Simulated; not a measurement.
**HfC (zincblende): a single-point run**

The task is a single-point run on HfC (zincblende). The structure is shown as the input types it.

Computed with an electronic-structure code (DFT r2SCAN, scalar-relativistic, plane waves, PAW, unless a step's input says otherwise).

### 1 Starting point

Symmetry: F-43m, No. 216, cubic system. The conventional cell has a = 5.025 Å, b = 5.025 Å, c = 5.025 Å, α = 90.00°, β = 90.00°, γ = 90.00°. Around Hf (site symmetry -43m) lie 4 C at 2.18 Å. Around C (site symmetry -43m) lie 4 Hf at 2.18 Å.

Coordinates:

```cif
data_structure
_symmetry_space_group_name_H-M 'F-43m'
_symmetry_Int_Tables_number 216
_cell_length_a 5.0253
_cell_length_b 5.0253
_cell_length_c 5.0253
_cell_angle_alpha 90.000
_cell_angle_beta 90.000
_cell_angle_gamma 90.000
_cell_volume 126.91
loop_
_atom_site_label
_atom_site_type_symbol
_atom_site_symmetry_multiplicity
_atom_site_Wyckoff_symbol
_atom_site_fract_x
_atom_site_fract_y
_atom_site_fract_z
_atom_site_occupancy
Hf1 Hf 4 a 0.00000 0.00000 0.00000 1
C1 C 4 d 0.25000 0.25000 0.75000 1
```

### 2 Running it

File input.yaml:

```yaml
crystal:
  lattice:
    - [0.0, 2.512653723, 2.512653723]
    - [2.512653723, 0.0, 2.512653723]
    - [2.512653723, 2.512653723, 0.0]
  atoms:
    - { symbol: Hf, position: [0.0, 0.0, 0.0] }
    - { symbol: C, position: [0.25, 0.25, 0.25] }
basis:
  ecutwfc: 500
  ecutrho_ratio: 4
kpoints:
  mp_grid: { grid: [12, 12, 12] }
hamiltonian:
  xc: r2scan
scf:
  occupations: { method: gaussian, width: 0.05 }
  mixing: { algorithm: broyden, beta: 0.95, ndim: 1, preconditioner: none }
  max_iter: 60
output:
  forces: true
  stress: true
```

On the command line:

```bash
$ dft run input.yaml --threads 2 --pin off --max-ram 2662MiB --backend cpu --events-out ev --progress --plain --runs-dir out
```

Q: Will this input give a usable result? If not, why, and what should change?

The run converged and reported no error. Convergence says nothing about whether the input makes sense.

Look at the input: scf.mixing.algorithm is broyden; scf.mixing.beta is 0.95; scf.mixing.ndim is 1; scf.mixing.preconditioner is none. The risk: mixing too aggressive. Here it converged all the same; such a setting changes the road, not the converged state. Several mixing settings were changed at once, so this run can't tell how much each is to blame.

The test: delete scf.mixing.algorithm, scf.mixing.beta, scf.mixing.ndim and scf.mixing.preconditioner (the default then holds).

Run times: of two timed runs behind this (inputs of 2 atoms), the shorter took 5.8 s of wall time and the longer 9.9 s, on 2 threads of Arm Neoverse V1. Of these: r2SCAN single point, 5.8 s. The hosts were shared, and the program was a development build.
